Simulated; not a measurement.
Computed with an electronic-structure code, DFT PBE, scalar-relativistic, plane waves, PAW. Settings: cutoff 420 eV, Γ-centred meshes spaced at most about 0.3 Å⁻¹, and about 0.25 Å⁻¹ or finer for metals (2π included), Gaussian smearing. No spin polarisation.

All energies are static (0 K, no zero-point motion).

Two relaxed structures of SnGe3Te4:

A.

```yaml
crystal:
  lattice:
    - [6.19032, -4.30439, 0.00000]
    - [6.19032, 4.30439, 0.00000]
    - [-0.19866, 0.00000, 4.43805]
  atoms:
    - { symbol: Sn, position: [0.00158, 0.00158, 0.49270] }
    - { symbol: Ge, position: [0.99305, 0.49644, 0.01837] }
    - { symbol: Ge, position: [0.50001, 0.50001, 0.50311] }
    - { symbol: Ge, position: [0.49644, 0.99305, 0.01837] }
    - { symbol: Te, position: [0.75366, 0.27558, 0.95379] }
    - { symbol: Te, position: [0.75537, 0.75537, 0.44744] }
    - { symbol: Te, position: [0.26632, 0.26632, 0.44444] }
    - { symbol: Te, position: [0.27558, 0.75366, 0.95379] }
```

B.

```yaml
crystal:
  lattice:
    - [4.32987, 0.00000, 0.00000]
    - [0.00000, 4.32987, 0.00000]
    - [0.00000, 0.00000, 12.23048]
  atoms:
    - { symbol: Sn, position: [0.00000, 0.00000, 0.50000] }
    - { symbol: Ge, position: [0.00000, 0.00000, 0.00000] }
    - { symbol: Ge, position: [0.50000, 0.50000, 0.24587] }
    - { symbol: Ge, position: [0.50000, 0.50000, 0.75413] }
    - { symbol: Te, position: [0.00000, 0.00000, 0.24251] }
    - { symbol: Te, position: [0.50000, 0.50000, 0.50000] }
    - { symbol: Te, position: [0.00000, 0.00000, 0.75749] }
    - { symbol: Te, position: [0.50000, 0.50000, 0.00000] }
```

Question: Which placement of the atoms is lower in energy, and by how much?

Answer: A is lower, by 24 meV/atom. The two share one framework of sites and differ in which element sits where. A has Sn and Ge ordered on rock salt sites, space group Cm (No. 8), 29.6 Å³/atom and a gap of 0.42 eV on its mesh; B has Sn and Ge ordered on rock salt sites, space group P4/mmm (No. 123), 28.7 Å³/atom and no gap. Counting Te atoms around Ge and Sn (those within 1.25 times the shortest such distance or 1.15 times the sum of covalent radii, 1.27 where that leaves under three; a plus sign parts nearer from farther groups), A has Sn 6, Ge 3+3 and B has Sn 6, Ge 6. The lower one is the more open, so pressure narrows the difference. In A, Sn is surrounded by 3 Te at 3.04–3.05 Å and 3 Te at 3.29 Å; Ge on a site of symmetry 1 is surrounded by 3 Te at 2.85–2.88 Å and 3 Te at 3.32–3.37 Å; around Te on a site of symmetry 1 lie 2 Ge at 2.85–2.87 Å, 1 Sn at 3.04 Å, 2 Ge at 3.20–3.37 Å and 1 Sn at 3.29 Å; 3 more sites not described. In B, around Sn lie 6 Te at 3.06–3.15 Å; around Ge on a site of symmetry 4/mmm lie 6 Te at 2.97–3.06 Å; Te on a site of symmetry 4mm has 5 Ge at 2.97–3.06 Å and 1 Sn at 3.15 Å; 3 more sites not described. Both come from invented guesses.

For metals, differences of a few meV/atom aren't resolved. These runs have no spin–orbit coupling, which can matter for Te. Kohn–Sham gaps at this level usually fall short of measured ones. The missing spin–orbit coupling can work the other way here. The zero gap of P4/mmm may come from the functional, which often closes small gaps. Cells relaxed within their symmetry can be saddle points.
